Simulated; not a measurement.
# C chain started as a dimerised line: period, moment and channels by functional

Wanted: the relaxed geometry and the open channels of the C chain started as a dimerised line, by several methods.

Main program and level: unnamed code; DFT PBE, plane waves, PAW; relaxation of a chain's period, in the first sound run; inputs show where later runs differ.

## Step 1: The structure

The cell holds 2 atoms: 2 C. Cell: a = 7.500 Å, b = 7.500 Å, c = 2.888 Å, α = 90.0°, β = 90.0°, γ = 90.0°. Vacuum lies along a and b. The structure's axis is c.

## Step 2: Relaxation of atoms and period, level PBE, cutoff 420 eV

Band widths follow the bond lengths, so the chain is relaxed first. The atoms and the third cell vector are free; the box across stays fixed as vacuum. Moments are seeded so that a magnetic state can form if it lies lower. A Fermi-Dirac smearing is set since the result may be a metal. The pressure printed is a third of the stress's trace over the whole box, vacuum included; only the stress along the axis is relaxed.

The input, input.yaml:

```yaml
crystal:
  lattice:
    - [7.5, 0.0, 0.0]
    - [0.0, 7.5, 0.0]
    - [0.0, 0.0, 2.888]
  atoms:
    - { symbol: C, position: [0.5, 0.5, 0.0], spin: 0.3 }
    - { symbol: C, position: [0.5, 0.5, 0.45], spin: 0.3 }
magnetization:
  spin_polarized: true
kpoints:
  mp_grid: { grid: [1, 1, 28] }
scf:
  occupations: { method: fermi_dirac, width: 0.05 }
hamiltonian:
  xc: pbe
relax:
  cell: { fix: [a, b, alpha, beta, gamma] }
  max_steps: 60
```

On the command line:

```
$ dft run input.yaml --threads 4 --pin off --max-ram 8192MiB --backend cpu --events-out ev --progress --plain --runs-dir out
```

Numbers of over 12 decimals in the logs are rounded to 6 here.

The log of the run:

```text
Engine: dft, aarch64-unknown-linux-gnu
Pseudopotentials: kind: paw
Pseudopotential: C, paw, valence charge 4, recommended cutoff 420 eV (normal), C.paw
Functional definition: PBE
  parameter kappa = 0.804
  parameter beta = 0.066725
  exchange = pbe_x(kappa = kappa, mu = beta*pi^2/3)
  correlation = pbe_c(beta = beta)
Crystal: 2 atoms, lattice volume = 162.450 Å³
Basis set: ecut = 420 eV, 3185 PW (Γ), exchange–correlation on 108×108×40 points (8 copies of the dense FFT grid, shifted against one another)
Bands: 9, of which v1, the nominal top of the filled ones, is band 4 counted from 1 (3 counted from 0)
Symmetry: 16 space group operations
Space group: P4/mmm (ITA 123), of the structure as read, at distance tolerance 5.5e-5 Å
Magnetic group: BNS 123.339 (UNI 999), of the structure as read, at distance tolerance 5.5e-5 Å
k-points: 15 of 28
Non-local potential: C, projectors of the file, l = 0: 2, l = 1: 2, l = 2: 1
PAW form: soft (Blöchl's): semilocal exchange-correlation on the pseudo side does not see the compensation charge
PAW one-centre angular grid: C, 110 points (default); XC on 64 Gauss nodes
Initial density: superposition of atomic densities (neutral atoms: chi_scale 0, normalization atom)
Starting moments: Σ|m| = 0.6 μB on 2 of 2 sites
Initial wavefunctions: pseudopotential atomic-orbital guess
Functional: x = pbe(κ = 0.804, μ = 0.219515), c = pbe(β = 0.066725)
SCF iter   1: F=—  HF=-499.470785 eV  |F-HF|=—  |Δ(HF+E_count)|=         —  Δρ=2.37e-2 (↑1.74e-2 ↓2.37e-2)  dr2=2.40e0  dr2_m=7.79e-2  M=0.000 μB ∫|m|=0.024 μB  β_m=0.30  ethr=3.10e-3  ⟨swp⟩=5.7  Hψ=1849  notcnv=0
preconditioner: auto → none  [insulator: Δε(μ)=2.474 eV  Ē_g=11.591 eV  σ=0.050 eV  W_gap=1.00  n_scr=8 (ndim 8)  ℏωp=7.1 eV  f_vac=0.681  D(μ)=0.00/eV (n_scr^D=0)  ε∞_Penn≈1.4]
SCF iter   2: F=—  HF=-498.764933 eV  |F-HF|=—  |Δ(HF+E_count)|=   7.06e-1  Δρ=1.35e-2 (↑9.88e-3 ↓1.35e-2)  dr2=6.27e-1  dr2_m=3.88e-2  M=0.000 μB ∫|m|=0.018 μB  β_m=0.30  ethr=3.10e-3  ⟨swp⟩=2.0  Hψ=753  notcnv=0  defer=8
SCF iter   3: F=—  HF=-498.558424 eV  |F-HF|=—  |Δ(HF+E_count)|=   2.07e-1  Δρ=4.93e-3 (↑4.93e-3 ↓3.94e-3)  dr2=1.92e-2  dr2_m=1.91e-2  M=0.000 μB ∫|m|=0.015 μB  β_m=0.30  ethr=3.10e-3  ⟨swp⟩=2.4  Hψ=568  notcnv=0  defer=9
SCF iter   4: F=—  HF=-498.566997 eV  |F-HF|=—  |Δ(HF+E_count)|=   8.57e-3  Δρ=2.83e-3 (↑2.29e-3 ↓2.83e-3)  dr2=1.85e-3  dr2_m=9.43e-3  M=0.000 μB ∫|m|=0.011 μB  β_m=0.30  ethr=2.40e-4  ⟨swp⟩=2.4  Hψ=546  notcnv=0  defer=28
SCF iter   5: F=—  HF=-498.570430 eV  |F-HF|=—  |Δ(HF+E_count)|=   3.43e-3  Δρ=1.79e-3 (↑1.79e-3 ↓1.78e-3)  dr2=2.07e-5  dr2_m=4.74e-3  M=0.000 μB ∫|m|=0.008 μB  β_m=0.30  ethr=2.31e-5  ⟨swp⟩=2.4  Hψ=457  notcnv=0  defer=28
SCF iter   6: F=—  HF=-498.572443 eV  |F-HF|=—  |Δ(HF+E_count)|=   2.01e-3  Δρ=1.28e-3 (↑1.26e-3 ↓1.28e-3)  dr2=4.28e-6  dr2_m=2.39e-3  M=0.000 μB ∫|m|=0.006 μB  β_m=0.30  ethr=2.59e-7  ⟨swp⟩=2.1  Hψ=413  notcnv=0  defer=28
Mixer restart at iter 6: flushing history
spin-set hold released at iteration 6 (site moments contracting): the magnetisation degrees of freedom join the quasi-Newton model from the next iteration; the mixer history was flushed
SCF iter   7: F=—  HF=-498.573434 eV  |F-HF|=—  |Δ(HF+E_count)|=   9.91e-4  Δρ=9.04e-4 (↑8.95e-4 ↓9.04e-4)  dr2=1.34e-6  dr2_m=1.20e-3  M=0.000 μB ∫|m|=0.005 μB  β_m=0.65  ethr=5.35e-8  ⟨swp⟩=2.0  Hψ=362  notcnv=0  defer=28
SCF iter   8: F=—  HF=-498.574427 eV  |F-HF|=—  |Δ(HF+E_count)|=   9.93e-4  Δρ=1.69e-5 (↑1.50e-5 ↓1.69e-5)  dr2=5.99e-8  dr2_m=3.68e-7  M=-0.000 μB ∫|m|=0.000 μB  β_m=0.69  ethr=1.68e-8  ⟨swp⟩=3.1  Hψ=460  notcnv=0  defer=28
SCF iter   9: F=—  HF=-498.574445 eV  |F-HF|=—  |Δ(HF+E_count)|=   1.75e-5  Δρ=7.06e-6 (↑7.06e-6 ↓6.04e-6)  dr2=3.98e-9  dr2_m=6.35e-8  M=-0.000 μB ∫|m|=0.000 μB  β_m=0.85  ethr=7.49e-10  ⟨swp⟩=4.4  Hψ=772  notcnv=0
SCF iter  10: F=—  HF=-498.574445 eV  |F-HF|=—  |Δ(HF+E_count)|=   1.90e-7  Δρ=1.73e-6 (↑7.99e-7 ↓1.73e-6)  dr2=8.34e-9  dr2_m=1.19e-9  M=0.000 μB ∫|m|=0.000 μB  β_m=0.75  ethr=4.97e-11  ⟨swp⟩=3.9  Hψ=706  notcnv=0
SCF iter  11: F=—  HF=-498.574445 eV  |F-HF|=—  |Δ(HF+E_count)|=   1.24e-9  Δρ=1.29e-7 (↑1.22e-7 ↓1.29e-7)  dr2=2.81e-12  dr2_m=2.18e-11  M=0.000 μB ∫|m|=0.000 μB  β_m=0.88  ethr=4.97e-11  ⟨swp⟩=3.2  Hψ=637  notcnv=0
SCF iter  12: F=-498.574445 eV  HF=-498.574445 eV  |F-HF|=0.00e0  |Δ(HF+E_count)|=  6.04e-11  Δρ=1.02e-8 (↑1.02e-8 ↓8.78e-9)  dr2=4.48e-13  dr2_m=3.11e-14  M=0.000 μB ∫|m|=0.000 μB  ethr=1.00e-12  ⟨swp⟩=2.0  Hψ=510  notcnv=0
WARN: the starting moments were not kept: the SCF closed with an absolute magnetisation of 1.3e-7 μB, where they sum to 0.6 μB in size (2 sites). That is at most 0.1 of that sum. Measured as dr2_m measures the in/out step, that magnetisation stands 2.8e-15 eV from none, at or under the dr2_threshold of 1.0e-7 eV: it is no larger than a step whose dr2_m would equal this threshold. The system may hold no moment; this S [...]
SCF 1 converged in 12 iterations: F = -498.574445 eV  dr2 = 4.48e-13
  greatest PAW one-centre occupation: 0.628 electrons in one spin orbital (limit 2), on the C atom at site 1 (counted from 0), in its partial waves of l = 0
relax step   1: F+E_penalty+E_count = -498.57444476 eV  Δ(F+E_penalty+E_count) = +0.000e0 eV  max|allowed force component| = 5.074e-1 eV/Å  Δτ_max = 0.0000 Å  P = -6.161 GPa  Ω = 162.450 Å³  fix = [a, b, alpha, beta, gamma]  reactions: a +0.012, b +0.012 GPa  (12 SCF iters, dr2 threshold 1.00e-7 eV, accepted)
Crystal: 2 atoms, lattice volume = 154.531 Å³
Basis set: ecut = 420 eV, 3073 PW (Γ), exchange–correlation on 108×108×40 points (8 copies of the dense FFT grid, shifted against one another)
Initial density: handed on by an earlier stage of this run
Starting moments: Σ|m| = 0.6 μB on 2 of 2 sites; this step starts from the density that it was given
Initial wavefunctions: those handed on with the density
iter 1 solved again at ethr=1.36e-3 eV; its pass at ethr=3.10e-3 eV (dr2=1.09e-1 eV) is discarded
SCF iter   1: F=—  HF=-499.422411 eV  |F-HF|=—  |Δ(HF+E_count)|=         —  Δρ=4.39e-3 (↑3.89e-3 ↓4.39e-3)  dr2=1.11e-1  dr2_m=2.45e-4  M=0.000 μB ∫|m|=0.003 μB  β_m=0.30  ethr=1.36e-3  ⟨swp⟩=1.0  Hψ=2374  notcnv=0
preconditioner: auto → none  [insulator: Δε(μ)=1.934 eV  Ē_g=14.210 eV  σ=0.050 eV  W_gap=1.00  n_scr=8 (ndim 8)  ℏωp=8.4 eV  f_vac=0.719  D(μ)=0.00/eV (n_scr^D=0)  ε∞_Penn≈1.4]
SCF iter   2: F=—  HF=-499.386485 eV  |F-HF|=—  |Δ(HF+E_count)|=   3.59e-2  Δρ=2.41e-3 (↑2.06e-3 ↓2.41e-3)  dr2=2.76e-2  dr2_m=1.25e-4  M=0.000 μB ∫|m|=0.002 μB  β_m=0.45  ethr=1.36e-3  ⟨swp⟩=3.1  Hψ=430  notcnv=0
[...]
SCF 3 converged in 9 iterations: F = -499.893779 eV  dr2 = 2.13e-14
  greatest PAW one-centre occupation: 0.682 electrons in one spin orbital (limit 2), on the C atom at site 1 (counted from 0), in its partial waves of l = 0
relax step   3: F+E_penalty+E_count = -499.89377881 eV  Δ(F+E_penalty+E_count) = -5.182e-1 eV  max|allowed force component| = 1.270e-1 eV/Å  Δτ_max = 0.0416 Å  P = -1.263 GPa  Ω = 146.634 Å³  energy of the carried Pulay correction = +6.430e-3 eV  fix = [a, b, alpha, beta, gamma]  reactions: a +0.031, b +0.031 GPa  (9 SCF iters, dr2 threshold 2.00e-7 eV, accepted)
[...]
relax step   4: F+E_penalty+E_count = -499.82619716 eV  Δ(F+E_penalty+E_count) = +6.758e-2 eV  max|allowed force component| = 4.110e-1 eV/Å  Δτ_max = 0.0051 Å  P = +2.780 GPa  Ω = 140.509 Å³  energy of the carried Pulay correction = +9.102e-3 eV  fix = [a, b, alpha, beta, gamma]  (8 SCF iters, dr2 threshold 2.00e-7 eV, rejected (line search))
[...]
relax step   5: F+E_penalty+E_count = -499.92190150 eV  Δ(F+E_penalty+E_count) = -2.812e-2 eV  max|allowed force component| = 6.950e-2 eV/Å  Δτ_max = 0.0035 Å  P = -0.109 GPa  Ω = 144.652 Å³  energy of the carried Pulay correction = +7.283e-3 eV  fix = [a, b, alpha, beta, gamma]  reactions: a +0.032, b +0.032 GPa  (8 SCF iters, accepted)
[...]
relax step   6: F+E_penalty+E_count = -499.91706541 eV  Δ(F+E_penalty+E_count) = +4.836e-3 eV  max|allowed force component| = 3.444e-1 eV/Å  Δτ_max = 0.0109 Å  P = -0.048 GPa  Ω = 144.436 Å³  energy of the carried Pulay correction = +7.377e-3 eV  fix = [a, b, alpha, beta, gamma]  (8 SCF iters, dr2 threshold 2.00e-7 eV, rejected (line search))
[...]
relax step   7: F+E_penalty+E_count = -499.92223167 eV  Δ(F+E_penalty+E_count) = -3.302e-4 eV  max|allowed force component| = 9.932e-2 eV/Å  Δτ_max = 0.0021 Å  P = +0.005 GPa  Ω = 144.436 Å³  energy of the carried Pulay correction = +7.377e-3 eV  fix = [a, b, alpha, beta, gamma]  reactions: a +0.032, b +0.032 GPa  (8 SCF iters, accepted)
[...]
relax step   8: F+E_penalty+E_count = -499.92233558 eV  Δ(F+E_penalty+E_count) = -1.039e-4 eV  max|allowed force component| = 7.125e-3 eV/Å  Δτ_max = 0.0012 Å  P = +0.026 GPa  Ω = 144.422 Å³  energy of the carried Pulay correction = +7.382e-3 eV  fix = [a, b, alpha, beta, gamma]  reactions: a +0.032, b +0.032 GPa  (7 SCF iters, dr2 threshold 2.00e-7 eV, accepted)
Basis set: ecut = 420 eV, 2849 PW (Γ), exchange–correlation on 108×108×36 points (8 copies of the dense FFT grid, shifted against one another)
Initial wavefunctions: pseudopotential atomic-orbital guess (no wavefunctions were taken with the density)
iter 1 solved again at ethr=1.63e-7 eV; its pass at ethr=3.10e-3 eV (dr2=1.31e-5 eV) is discarded
SCF iter   1: F=—  HF=-499.919550 eV  |F-HF|=—  |Δ(HF+E_count)|=         —  Δρ=7.61e-5 (↑7.61e-5 ↓7.61e-5)  dr2=3.24e-6  dr2_m=4.27e-13  M=0.000 μB ∫|m|=0.000 μB  β_m=0.30  ethr=1.63e-7  ⟨swp⟩=3.1  Hψ=2678  notcnv=0
preconditioner: auto → none  [insulator: Δε(μ)=0.440 eV  Ē_g=14.815 eV  σ=0.050 eV  W_gap=0.98  n_scr=12 (ndim 8)  ℏωp=8.7 eV  f_vac=0.732  D(μ)=0.07/eV (n_scr^D=0)  ε∞_Penn≈1.3]
SCF iter   2: F=—  HF=-499.919553 eV  |F-HF|=—  |Δ(HF+E_count)|=   2.75e-6  Δρ=5.33e-5 (↑5.33e-5 ↓5.33e-5)  dr2=1.53e-6  dr2_m=2.97e-13  M=0.000 μB ∫|m|=0.000 μB  β_m=0.62  ethr=4.05e-8  ⟨swp⟩=1.0  Hψ=270  notcnv=0
SCF iter   3: F=—  HF=-499.919559 eV  |F-HF|=—  |Δ(HF+E_count)|=   5.76e-6  Δρ=2.50e-6 (↑2.50e-6 ↓2.50e-6)  dr2=4.09e-9  dr2_m=4.44e-14  M=0.000 μB ∫|m|=0.000 μB  β_m=0.67  ethr=1.91e-8  ⟨swp⟩=2.0  Hψ=390  notcnv=0
SCF iter   4: F=—  HF=-499.919556 eV  |F-HF|=—  |Δ(HF+E_count)|=   2.25e-6  Δρ=2.19e-7 (↑2.18e-7 ↓2.19e-7)  dr2=9.38e-11  dr2_m=7.56e-15  M=-0.000 μB ∫|m|=0.000 μB  β_m=0.77  ethr=5.11e-11  ⟨swp⟩=2.2  Hψ=374  notcnv=0
SCF iter   5: F=-499.919556 eV  HF=-499.919556 eV  |F-HF|=3.41e-13  |Δ(HF+E_count)|=   1.36e-9  Δρ=5.13e-8 (↑5.13e-8 ↓5.07e-8)  dr2=5.74e-12  dr2_m=6.56e-16  M=-0.000 μB ∫|m|=0.000 μB  ethr=1.00e-12  ⟨swp⟩=6.0  Hψ=976  notcnv=0
the starting moments were not kept: the SCF closed with an absolute magnetisation of 1.8e-8 μB, where they sum to 0.6 μB in size (2 sites). That is at most 0.1 of that sum. Measured as dr2_m measures the in/out step, that magnetisation stands 6.7e-17 eV from none, at or under the dr2_threshold of 2.0e-11 eV: it is no larger than a step whose dr2_m would equal this threshold.
SCF 9 converged in 5 iterations: F = -499.919556 eV  dr2 = 5.74e-12
relax step   9: F+E_penalty+E_count = -499.91955632 eV  Δ(F+E_penalty+E_count) = +2.779e-3 eV  max|allowed force component| = 6.722e-3 eV/Å  Δτ_max = 0.0000 Å  P = -0.004 GPa  Ω = 144.422 Å³  fix = [a, b, alpha, beta, gamma]  reactions: a +0.013, b +0.013 GPa  stress off target by 3.91e-2 GPa on what of the cell is left free  SCF on the basis re-selected at this cell (its energy is not comparable with the rows above)  (5 SCF iters)
basis re-selected at this cell: Δ(F+E_penalty+E_count) = +2.779e-3 eV, ΔP = -0.031 GPa vs the last step (what re-selecting the basis moved, of the pressure what is left beyond the Pulay correction that the steps carried, after the strain that the cell walked since its last selection, with what the two solves' SCF thresholds leave and, on support functions, any second-order correction that the steps lacked; it is no measure of the basis error at this ecutwfc). The dense FFT grid was sized anew with the basis: this SCF ran on 54×54×18 points, the steps before it on 54×54×20, so part of this shift can come from that change (see relax.cell in the input reference). [rest of the remark cut]
SCF converged after 5 iterations
Magnetization: -0.0000 μB (4.0000 up, 4.0000 down)
Absolute magnetization: 0.0000 μB (∫|ρ↑−ρ↓|, with the PAW one-centre terms)
Spin contamination: 0.0000 ħ² per cell (⟨S²⟩ above its minimum at these occupations)
Per-site moments (μB) at R_I (Å): [(-4.250313288624215e-10, 0.519331), (-4.2503131570284786e-10, 0.519331)]
Free energy (F): -499.919556 eV
Harris-Foulkes:  -499.919556 eV  (|F-HF|=3.41e-13)
Internal energy: -499.918622 eV  (E = F + TS)
E sigma→0 (E₀):  -499.919089 eV
Entropy (-TS):   -0.000935 eV (-0.467 meV/atom)
Fermi energy:    -3.796444 eV
--- Per-component energies (eV) ---
  E_band       = -96.423201
  E_kinetic    = 176.874638
  E_local      = -924.050765  (includes V_loc(G=0)·N_el)
  E_nonlocal   = 55.828872
  E_hartree    = 361.899289
  E_xc         = -93.317691
  E_vxc        = -115.098550  (∫ρ·V_xc dr)
  E_paw        = -198.848989  (= ΣΔE_a)
  E_vpaw       = -13.775949  (= ΣTr[D̂ρ^β])
  E_aug_tail   = 0.000016  (compensation charges beyond the density's cutoff)
  E_ewald      = 121.696008
  E_smearing   = -0.000935  (= −TS)
  E_closure    = 0.000000  (closes the sum)
  Σ components = -499.919556   (vs F -499.919556, Δ=0.00e0)
--- Forces (eV/Å), atoms counted from 1 ---
  atom   1  C      0.00000000     0.00000000    -0.00672181
  atom   2  C      0.00000000     0.00000000     0.00672181
  max |Σ_I F_I| component: 0.00e0 eV/Å
--- Stress (GPa, compression-positive) ---
        0.012865       0.000000       0.000000
        0.000000       0.012865       0.000000
        0.000000       0.000000      -0.039120
  P = ⅓ Tr σ = -0.0045 GPa (-0.045 kbar)
--- Relaxed structure (8 steps of the walk, 6 accepted, 1 SCFs on fresh bases) ---
  F+E_penalty+E_count = -499.91955632 eV   max|allowed force component| = 6.722e-3 eV/Å   (the final SCF, on the basis selected at the relaxed cell)
  cell:  # Å, volume = 144.4220 Å³
    - [7.5, 0.0, 0.0]
    - [0.0, 7.5, 0.0]
    - [0.0, 0.0, 2.567503]
  atoms:
    - { symbol: C, position: [0.5, 0.5, -0.020177] }
    - { symbol: C, position: [0.5, 0.5, 0.470177] }
```

It took 7.8 s on 4 threads of Arm Neoverse V2, shared host; peak memory 0.38 GiB; 29 s of CPU time.

Step by step:

```
step  energy less that of the first step (eV)  largest force component (eV/Å)  pressure (GPa)  volume (Å³)
   1                                   0.0000                          0.5074           -6.16       162.45
   2                                  -0.8012                          2.2682           -3.95       154.53
   3                                  -1.3193                          0.1270           -1.26       146.63
   4                                  -1.2518                          0.4110            2.78       140.51
   5                                  -1.3475                          0.0695           -0.11       144.65
   6                                  -1.3426                          0.3444           -0.05       144.44
   7                                  -1.3478                          0.0993            0.01       144.44
   8                                  -1.3479                          0.0071            0.03       144.42
  9*                                  -1.3451                          0.0067            0.00       144.42
```

Relaxation steps marked * repeat the geometry before them on a plane-wave basis chosen anew for their cell, so energy and pressure can jump there. Relaxation steps 4, 6 were tried and not accepted.

The run keeps the 16 symmetry operations that it works with, so distortions that break them were not tested.

```
cell as run  before  after   change
      c (Å)   2.888  2.568  -11.1 %
```

The atoms that moved most (Å, along periodic axes as changes of fractional coordinates times the final cell, across vacuum about the mean position):

```
atom     dx     dy      dz  length
  C1  0.000  0.000  -0.052   0.052
  C2  0.000  0.000   0.052   0.052
```

Final coordinates:

```xyz
2
Lattice="7.5000 0.0000 0.0000 0.0000 7.5000 0.0000 0.0000 0.0000 2.5675" Properties=species:S:1:pos:R:3
C     3.7500    3.7500   -0.0518
C     3.7500    3.7500    1.2072
```

Numbers from this step:

```
energy at zero smearing    : -499.9191 eV
cell length along the wire : 2.568 Å
```

The cell's length comes to 2.568 Å with no moment.

(Part 1 of 4 ends here.)

[Logs are printed without paths, hosts, clocks, repeated set-up lines and the standing remarks that a program may print on its own settings, such as how far it seeks lower states.]

[Hosts, paths, dates, database ids (printed as entryN), source tags and the programs' standing remarks are cut or masked in the printed files.]
